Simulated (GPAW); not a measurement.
# TePd (Pm-3m) in GPAW: convergence with bands over the usual count

Aim: find how far bands over the usual count must go before the results for TePd settle, at PBE. This setting moves, with any that are tied to it; all else stays.

All numbers are computed with GPAW 26.7.0; they aren't measurements. Logs are shortened: lines on timing, memory, paths and dates and some standing lists are left out, and cuts for length are marked. The log counts tension as positive stress, the text compression.

## 1. The crystal as given

The structure is cubic, space group Pm-3m (No. 221). Conventional cell: a = 3.631 Å, b = 3.631 Å, c = 3.631 Å, α = 90.00°, β = 90.00°, γ = 90.00°. Pd (site symmetry m-3m) has 8 Te at 3.14 Å as nearest neighbours. Around Te (site symmetry m-3m) lie 8 Pd at 3.14 Å.

Measurements of this composition are mostly on another form, of space group No. 194.

## 2. With bands over the usual count 0.72

File run.py:

```python
from ase.dft.bandgap import bandgap
from ase.io import read, write
from ase.units import GPa
from gpaw import GPAW, PW

atoms = read('TePd.xyz')

calc = GPAW(mode=PW(600),
            xc='PBE',
            kpts={'size': (7, 7, 7), 'gamma': True},
            occupations={'name': 'fermi-dirac', 'width': 0.05},
            nbands=16,
            convergence={'density': 1e-05, 'energy': 1e-05},
            maxiter=100,
            txt='gpaw.txt')
atoms.calc = calc
energy = atoms.get_potential_energy()
forces = atoms.get_forces()
stress = atoms.get_stress()
calc.write('gs.gpw')
write('result.traj', atoms)
print(f'Energy: {energy:.6f} eV')
print('Forces (eV/A):')
print(forces.round(4))
print('Stress (GPa):', (stress / GPa).round(3))
print('Fermi level:', round(calc.get_fermi_level(), 4), 'eV')
print(f'Gap: {bandgap(calc)[0]:.4f} eV, direct: {bandgap(calc, direct=True)[0]:.4f} eV')
```

File TePd.xyz:

```xyz
2
Lattice="3.6310931200 0.0000000000 0.0000000000 0.0000000000 3.6310931200 0.0000000000 0.0000000000 0.0000000000 3.6310931200" Properties=species:S:1:pos:R:3 pbc="T T T"
Pd     0.0000000000      0.0000000000      0.0000000000
Te     1.8155465600      1.8155465600      1.8155465600
```

Potentials or basis: GPAW PAW data sets (gpaw-data 1.2.1), pw.

Run with:

```bash
$ OMP_NUM_THREADS=1 python run.py
```

It took 9.1 s on 1 thread of Arm Neoverse V2, shared host; peak memory 0.15 GiB.

Results:

| Item | Value |
| --- | --- |
| Free energy | -7.0321 eV |
| Pressure | -10.7 GPa |
| Band gap on the k mesh | none (metal or under the smearing width) |

## 3. With bands over the usual count 0.8

Edit run.py of step 2 so:

```diff
@@ -11,3 +11,3 @@
             occupations={'name': 'fermi-dirac', 'width': 0.05},
-            nbands=16,
+            nbands=17,
             convergence={'density': 1e-05, 'energy': 1e-05},
```

TePd.xyz is that of step 2.

Potentials or basis: GPAW PAW data sets (gpaw-data 1.2.1), pw.

Run with:

```bash
$ OMP_NUM_THREADS=1 python run.py
```

Run time: 11 s. Hardware: 1 thread of Arm Neoverse V2, shared host; peak memory 0.14 GiB.

The run converged. Its results:

- Free energy: -7.0321 eV
- Pressure: -10.7 GPa
- Band gap on the k mesh: none (metal or under the smearing width)

## 4. With bands over the usual count 0.9

Edit run.py of step 3 so:

```diff
@@ -11,3 +11,3 @@
             occupations={'name': 'fermi-dirac', 'width': 0.05},
-            nbands=17,
+            nbands=20,
             convergence={'density': 1e-05, 'energy': 1e-05},
```

TePd.xyz is that of step 3.

Run with:

```bash
$ OMP_NUM_THREADS=1 python run.py
```

It took 11 s on 1 thread of Arm Neoverse V2, shared host; peak memory 0.15 GiB.

Results (log left out):

* Free energy: -7.0321 eV
* Pressure: -10.7 GPa
* Band gap on the k mesh: none (metal or under the smearing width)

## 5. With bands over the usual count 1

Edit run.py of step 4 so:

```diff
@@ -11,3 +11,3 @@
             occupations={'name': 'fermi-dirac', 'width': 0.05},
-            nbands=20,
+            nbands=22,
             convergence={'density': 1e-05, 'energy': 1e-05},
```

TePd.xyz is that of step 4.

Run with:

```bash
$ OMP_NUM_THREADS=1 python run.py
```

Wall time 12 s (1 thread of Arm Neoverse V2, shared host); peak memory 0.15 GiB.

The run converged. Its results:

| Property | Result |
| --- | --- |
| Free energy | -7.0321 eV |
| Pressure | -10.7 GPa |
| Band gap on the k mesh | none (metal or under the smearing width) |

## 6. With bands over the usual count 1.3

Edit run.py of step 5 so:

```diff
@@ -11,3 +11,3 @@
             occupations={'name': 'fermi-dirac', 'width': 0.05},
-            nbands=22,
+            nbands=28,
             convergence={'density': 1e-05, 'energy': 1e-05},
```

TePd.xyz is that of step 5.

Potentials or basis: GPAW PAW data sets (gpaw-data 1.2.1), pw.

Run with:

```bash
$ OMP_NUM_THREADS=1 python run.py
```

Run time: 17 s. Hardware: 1 thread of Arm Neoverse V2, shared host; peak memory 0.15 GiB.

Results (log left out):

- Free energy: -7.0321 eV
- Pressure: -10.7 GPa
- Band gap on the k mesh: none (metal or under the smearing width)

## 7. With bands over the usual count 1.7

Edit run.py of step 6 so:

```diff
@@ -11,3 +11,3 @@
             occupations={'name': 'fermi-dirac', 'width': 0.05},
-            nbands=28,
+            nbands=37,
             convergence={'density': 1e-05, 'energy': 1e-05},
```

TePd.xyz is that of step 6.

Run with:

```bash
$ OMP_NUM_THREADS=1 python run.py
```

It took 20 s on 1 thread of Arm Neoverse V2, shared host; peak memory 0.16 GiB.

The run converged. Its results:

| Property | Result |
| --- | --- |
| Free energy | -7.0321 eV |
| Pressure | -10.7 GPa |
| Band gap on the k mesh | none (metal or under the smearing width) |

## 8. With bands over the usual count 2.5

Edit run.py of step 7 so:

```diff
@@ -11,3 +11,3 @@
             occupations={'name': 'fermi-dirac', 'width': 0.05},
-            nbands=37,
+            nbands=54,
             convergence={'density': 1e-05, 'energy': 1e-05},
```

TePd.xyz is that of step 7.

Potentials or basis: GPAW PAW data sets (gpaw-data 1.2.1), pw.

Run with:

```bash
$ OMP_NUM_THREADS=1 python run.py
```

gpaw.txt:

```text
__  _  _
 | _ |_)|_||  |
 |__||  | ||/\| - 26.7.0

Input parameters:
  mode=PW(ecut=600.0),
  convergence={'density': 1e-05, 'energy': 1e-05},
  kpts=MonkhorstPack(size=(7, 7, 7), gamma=True),
  maxiter=100,
  nbands=54,
  occupations=Occupations(name='fermi-dirac', width=0.05),
  xc=XC(name='PBE')

Diagonalizing LCAO Hamiltonian
Converting LCAO to pw mode
   .--------.
  /|        |
 * |        |
 | |   Te   |
 | .--------.
 |/        /
 Pd-------*

Atoms  # Å, Bohr magnetons
|   | symbol |        x |        y |        z |    initial magnetic moments |
|---|--------|----------|----------|----------|-----------------------------|
| 0 |     Pd | 0.000000 | 0.000000 | 0.000000 | ( 0.0000,  0.0000,  0.0000) |
| 1 |     Te | 1.815547 | 1.815547 | 1.815547 | ( 0.0000,  0.0000,  0.0000) |

Unit cell  # Å
| periodic |        x |        y |        z |  lengths |    angles |
|----------|----------|----------|----------|----------|-----------|
|      yes | 3.631093 | 0.000000 | 0.000000 | 3.631093 | 90.000000 |
|      yes | 0.000000 | 3.631093 | 0.000000 | 3.631093 | 90.000000 |
|      yes | 0.000000 | 0.000000 | 3.631093 | 3.631093 | 90.000000 |

Number of symmetries: 48
Symmetry operations  # r_c * U_cc + t_c -> r_c
|    | kind |            matrix            |
|----|------|------------------------------|
|  0 |  E   |  1, 0, 0,  0, 1, 0,  0, 0, 1 |
|  1 |  σ   |  1, 0, 0,  0, 1, 0,  0, 0,-1 |
|  2 |  σ   |  1, 0, 0,  0, 0, 1,  0, 1, 0 |
|  3 |  C4  |  1, 0, 0,  0, 0, 1,  0,-1, 0 |
|  4 |  C4  |  1, 0, 0,  0, 0,-1,  0, 1, 0 |
|  5 |  σ   |  1, 0, 0,  0, 0,-1,  0,-1, 0 |
|  6 |  σ   |  1, 0, 0,  0,-1, 0,  0, 0, 1 |
|  7 |  C2  |  1, 0, 0,  0,-1, 0,  0, 0,-1 |
|  8 |  σ   |  0, 1, 0,  1, 0, 0,  0, 0, 1 |
|  9 |  C2  |  0, 1, 0,  1, 0, 0,  0, 0,-1 |
| 10 |  C3  |  0, 1, 0,  0, 0, 1,  1, 0, 0 |
| 11 |  S6  |  0, 1, 0,  0, 0, 1, -1, 0, 0 |
| 12 |  S6  |  0, 1, 0,  0, 0,-1,  1, 0, 0 |
| 13 |  C3  |  0, 1, 0,  0, 0,-1, -1, 0, 0 |
| 14 |  C4  |  0, 1, 0, -1, 0, 0,  0, 0, 1 |
| 15 |  S4  |  0, 1, 0, -1, 0, 0,  0, 0,-1 |
| 16 |  C3  |  0, 0, 1,  1, 0, 0,  0, 1, 0 |
| 17 |  S6  |  0, 0, 1,  1, 0, 0,  0,-1, 0 |
| 18 |  σ   |  0, 0, 1,  0, 1, 0,  1, 0, 0 |
| 19 |  C4  |  0, 0, 1,  0, 1, 0, -1, 0, 0 |
| 20 |  C2  |  0, 0, 1,  0,-1, 0,  1, 0, 0 |
| 21 |  S4  |  0, 0, 1,  0,-1, 0, -1, 0, 0 |
| 22 |  S6  |  0, 0, 1, -1, 0, 0,  0, 1, 0 |
| 23 |  C3  |  0, 0, 1, -1, 0, 0,  0,-1, 0 |
| 24 |  S6  |  0, 0,-1,  1, 0, 0,  0, 1, 0 |
| 25 |  C3  |  0, 0,-1,  1, 0, 0,  0,-1, 0 |
| 26 |  C4  |  0, 0,-1,  0, 1, 0,  1, 0, 0 |
| 27 |  σ   |  0, 0,-1,  0, 1, 0, -1, 0, 0 |
| 28 |  S4  |  0, 0,-1,  0,-1, 0,  1, 0, 0 |
| 29 |  C2  |  0, 0,-1,  0,-1, 0, -1, 0, 0 |
| 30 |  C3  |  0, 0,-1, -1, 0, 0,  0, 1, 0 |
| 31 |  S6  |  0, 0,-1, -1, 0, 0,  0,-1, 0 |
| 32 |  C4  |  0,-1, 0,  1, 0, 0,  0, 0, 1 |
| 33 |  S4  |  0,-1, 0,  1, 0, 0,  0, 0,-1 |
| 34 |  S6  |  0,-1, 0,  0, 0, 1,  1, 0, 0 |
| 35 |  C3  |  0,-1, 0,  0, 0, 1, -1, 0, 0 |
| 36 |  C3  |  0,-1, 0,  0, 0,-1,  1, 0, 0 |
| 37 |  S6  |  0,-1, 0,  0, 0,-1, -1, 0, 0 |
| 38 |  σ   |  0,-1, 0, -1, 0, 0,  0, 0, 1 |
| 39 |  C2  |  0,-1, 0, -1, 0, 0,  0, 0,-1 |
| 40 |  σ   | -1, 0, 0,  0, 1, 0,  0, 0, 1 |
| 41 |  C2  | -1, 0, 0,  0, 1, 0,  0, 0,-1 |
| 42 |  C2  | -1, 0, 0,  0, 0, 1,  0, 1, 0 |
| 43 |  S4  | -1, 0, 0,  0, 0, 1,  0,-1, 0 |
| 44 |  S4  | -1, 0, 0,  0, 0,-1,  0, 1, 0 |
| 45 |  C2  | -1, 0, 0,  0, 0,-1,  0,-1, 0 |
| 46 |  C2  | -1, 0, 0,  0,-1, 0,  0, 0, 1 |
| 47 |  i   | -1, 0, 0,  0,-1, 0,  0, 0,-1 |

BZ-sampling:
  Number of BZ points: 343
  Number of IBZ points: 20

  Monkhorst-Pack size: [7, 7, 7]
  Monkhorst-Pack shift: [0, 0, 0]

K-points  # in reciprocal-cell coordinates
|     |                                coordinates |     weight |
|-----|--------------------------------------------|------------|
|   0 | (  0.00000000,   0.00000000,   0.00000000) | 0.00291545 |
|   1 | (  0.14285714,   0.00000000,   0.00000000) | 0.01749271 |
|   2 | (  0.14285714,   0.14285714,   0.00000000) | 0.03498542 |
|   3 | (  0.14285714,   0.14285714,   0.14285714) | 0.02332362 |
|   4 | (  0.28571429,   0.00000000,   0.00000000) | 0.01749271 |
|   5 | (  0.28571429,   0.14285714,   0.00000000) | 0.06997085 |
|   6 | (  0.28571429,   0.14285714,   0.14285714) | 0.06997085 |
|   7 | (  0.28571429,   0.28571429,   0.00000000) | 0.03498542 |
|   8 | (  0.28571429,   0.28571429,   0.14285714) | 0.06997085 |
|   9 | (  0.28571429,   0.28571429,   0.28571429) | 0.02332362 |
| ... |                                            |            |
|  19 | (  0.42857143,   0.42857143,   0.42857143) | 0.02332362 |

Plane wave coefficients: 1608
Cutoff: 600.0 eV

Spin-components: 1 (collinear spins)
Bands:           54
Projectors:      11
Spin-degeneracy: 2
Datatype:        complex128

Parallelization:
  kpt:    1
  domain: 1
  band:   1

Density:
  Valence electrons: 22.0
  Components: 1
  Grid points: [21 21 21]
  Charge: 0.0  # |e|

Potential:
  Grid points: [21 21 21]

species:
  Pd:
    name:    Palladium
    Z:       46.0
    valence: 16
    core:    30
    charge:  0.0  # [|e|]
    compensation charges:
      type: gauss
      rc: 0.38  # [Å]
      lmax: 2
    cutoffs:
      filter: 2.38  # [Å]
      core: 2.28  # [Å]
    projectors
    | kind |    occ | energy [eV] | rcut [Å] |
    |------|--------|-------------|----------|
    |   5s |  0.000 |      -3.315 |    1.228 |
    |   4p |  6.000 |     -51.209 |    1.360 |
    |   5p |  0.000 |      -0.314 |    1.360 |
    |   4d | 10.000 |      -4.047 |    1.228 |
    |    s |        |      23.896 |    1.228 |
    |    d |        |      23.165 |    1.228 |

    Using partial waves for Pd as LCAO basis

  Te:
    name:    Tellurium
    Z:       52.0
    valence: 6
    core:    46
    charge:  0.0  # [|e|]
    compensation charges:
      type: gauss
      rc: 0.36  # [Å]
      lmax: 2
    cutoffs:
      filter: 2.09  # [Å]
      core: 3.17  # [Å]
    projectors
    | kind |    occ | energy [eV] | rcut [Å] |
    |------|--------|-------------|----------|
    |   5s |  2.000 |     -15.089 |    1.180 |
    |   5p |  4.000 |      -5.955 |    1.196 |
    |    s |        |      12.123 |    1.180 |
    |    p |        |      21.256 |    1.196 |
    |    d |        |       0.000 |    1.238 |

    Using partial waves for Te as LCAO basis

Reference energy: -322018.174152  # eV

eigensolver:
  PPCG
  Converge bands: occupied
  niter=2

density mixing:
  MSR1-Mixer
  Pratt-step length: 0.05
  Maximum mixing coefficient: 0.75
  Old densities: 10
  SVD Regularization: 0.005
  Good broyden scale: 1.0
  Trust region scale: 1.0
  Backstep threshold: 4.0
  History deletion threshold: 6.0
  Fourier metric: weight=20.0, sigma=0.015

occupation numbers:
  Fermi-Dirac:
    width: 0.0500  # eV

poisson solver:
  ecut: 4800.0  # eV

xc functional:
  name: PBE with 2 nearest neighbor stencil

convergence criteria:
- Maximum integral of absolute [dens]ity change: 1e-05 electrons / valence electron
- Maximum [total energy] change in last 3 cyles: 1e-05 eV / valence electron
- Maximum integral of absolute [eigenst]ate change: 4e-08 eV^2 / valence electron
maximum number of iterations: 100

SCF iterations
|iter     | |      energy | eigst |  dens |
|---------|-|-------------|-------|-------|
|iter:   1| |   -8.392611 | +0.50 |       |
|iter:   2| |   -7.816957 | -1.71 | -0.94 |
|iter:   3| |   -7.049202 | -2.27 | -1.07 |
|iter:   4| |   -7.036024 | -3.94 | -1.67 |
|iter:   5| |   -7.026414 | -3.31 | -1.80 |
|iter:   6| |   -7.026107 | -5.02 | -2.59 |
|iter:   7| |   -7.026090 | -5.48 | -2.92 |
|iter:   8| |   -7.026091c| -6.66 | -3.63 |
|iter:   9| |   -7.026091c| -8.15c| -4.46 |
|iter:  10| |   -7.026091c| -9.23c| -5.27c|

Converged in 10 steps
Energy contributions relative to reference atoms: (reference = -322018.174152)

Energy contributions:
  Kinetic:         -10.193262
  Coulomb:           4.360816
  Zero:             -0.119948
  External:          0.000000
  Xc:               -1.067651
  Entropy:          -0.012089
  Spinorbit:         0.000000
  ----------------------------
  Free energy:      -7.032135
  Extrapolated:     -7.026091

dipole moment: (-10.584870, -10.584870, -10.584870)  # |e|*Ang

Fermi level: 7.349
Eigenvalues  # (at kpt = [0.000, 0.000, 0.000])
| band index |      eig [eV] | occ [0-2] |
|------------|---------------|-----------|
|          0 |       -42.471 |     2.000 |
|        ... |               |           |
|          4 |         4.359 |     2.000 |
|          5 |         4.359 |     2.000 |
|          6 |         5.326 |     2.000 |
|          7 |         5.326 |     2.000 |
|          8 |         5.326 |     2.000 |
|          9 |         6.481 |     2.000 |
[... 8 lines left out ...]
|         18 |        21.313 |     0.000 |
|         19 |        21.313 |     0.000 |
|        ... |               |           |
|         53 |        53.311 |     0.000 |

No gap
No difference between direct/indirect transitions

Forces  # eV/Ang
|        x |        y |        z |
|----------|----------|----------|
| -0.00000 | -0.00000 | -0.00000 |  # Pd   0
|  0.00000 |  0.00000 |  0.00000 |  # Te   1

Stress tensor  # eV/Ang^3
|        x |        y |        z |
|----------|----------|----------|
| 0.066594 | 0.000000 | 0.000000 |
| 0.000000 | 0.066594 | 0.000000 |
| 0.000000 | 0.000000 | 0.066594 |

# Writing to gs.gpw (mode='')
```

Wall time 28 s (1 thread of Arm Neoverse V2, shared host); peak memory 0.17 GiB.

What came out:

| Property | Result |
| --- | --- |
| Free energy | -7.0321 eV |
| Pressure | -10.7 GPa |
| Band gap on the k mesh | none (metal or under the smearing width) |

## 9. Result

```
bands over the usual count  energy less the tightest run, at zero smearing (meV/atom)  SCF cycles  CPU time (s)  peak memory (GiB)
                      0.72                                                       0.00          10           9.1               0.15
                       0.8                                                       0.00          10            11               0.14
                       0.9                                                       0.00          10            11               0.15
                         1                                                       0.00          10            12               0.15
                       1.3                                                       0.00          10            17               0.15
                       1.7                                                       0.00          10            20               0.16
                       2.5                                                       0.00          10            28               0.17
```

Against the tightest run, the energy stays within 1 meV/atom from 0.72 on. The tightest run that finished is the yardstick and may itself not be fully converged.
